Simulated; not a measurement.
Theory: DFT PBE, scalar-relativistic, plane waves, PAW. Settings: cutoff 420 eV, Γ-centred meshes spaced at most about 0.3 Å⁻¹, and about 0.25 Å⁻¹ or finer for metals (2π included), Gaussian smearing. No spin polarisation in the final relaxations.

Temperature and zero-point effects are left out.

Compare these two cells of HfGa2SeS2, each relaxed at this level.

A.

```
CELL_PARAMETERS angstrom
5.17368 0.00000 0.00000
0.00000 5.17368 0.00000
0.00000 0.00000 5.16522
ATOMIC_POSITIONS crystal
Hf 0.00000 0.00000 0.50000
Ga 0.50000 0.50000 0.25209
Ga 0.50000 0.50000 0.74791
Se 0.00000 0.00000 0.00000
S 0.00000 0.50000 0.00000
S 0.50000 0.00000 0.00000
```

B.

```
CELL_PARAMETERS angstrom
5.46877 0.00000 0.00000
0.00000 5.46877 0.00000
0.00000 0.00000 4.99100
ATOMIC_POSITIONS crystal
Hf 0.00000 0.00000 0.50000
Ga 0.00000 0.50000 0.00000
Ga 0.50000 0.00000 0.00000
Se 0.00000 0.00000 0.00000
S 0.50000 0.50000 0.29217
S 0.50000 0.50000 0.70783
```

**Question.** Which would you expect to be lower, and how large is the difference?

**Answer.** B is lower, by 57 meV/atom. A has space group P4/mmm (No. 123), 23.0 Å³/atom and no gap on its mesh; B has space group P4/mmm (No. 123), 24.9 Å³/atom and no gap. The shortest distance is 2.56 Å (Ga–Ga) in A and 2.07 Å (S–S) in B. B holds S–S pairs (shortest 2.07 Å); in A the shortest S–S distance is 3.66 Å. The lower one is the more open, so pressure narrows the difference. Even the lower one lies +0.37 eV/atom against the reference forms of the elements (uncorrected), so neither is stable at this level. In A, Hf is surrounded by 2 Se at 2.58 Å; around Ga lie 2 Ga at 2.56–2.60 Å and 4 S at 2.90 Å; around Se lie 2 Hf at 2.58 Å and 4 S at 2.59 Å; around S lie 2 Se at 2.59 Å and 4 Ga at 2.90 Å. In B, Hf has 2 Se at 2.50 Å; Ga has 2 Se at 2.73 Å and 4 S at 3.10 Å; Se is surrounded by 2 Hf at 2.50 Å and 4 Ga at 2.73 Å; S has 1 S at 2.07 Å, 1 S at 2.92 Å and 4 Ga at 3.10 Å. Both come from invented guesses. A third cell relaxed alike, in P-6m2, lies 0.60 eV/atom below the lower of the two.

These runs have no spin–orbit coupling, which can matter for Hf. Cells relaxed within their symmetry can be saddle points.

Timing: 3 of the runs behind this (PBE cell relaxation; inputs of 6 atoms) took 57 to 91 s of wall time each, on one thread of AMD EPYC 9R45 (Zen 5). Launch command: `dft run input.yaml --threads 1 --pin off --max-ram 2560MiB --backend cpu --events-out ev --progress --plain --runs-dir out`. The hosts were shared with other jobs. The program was a development build.
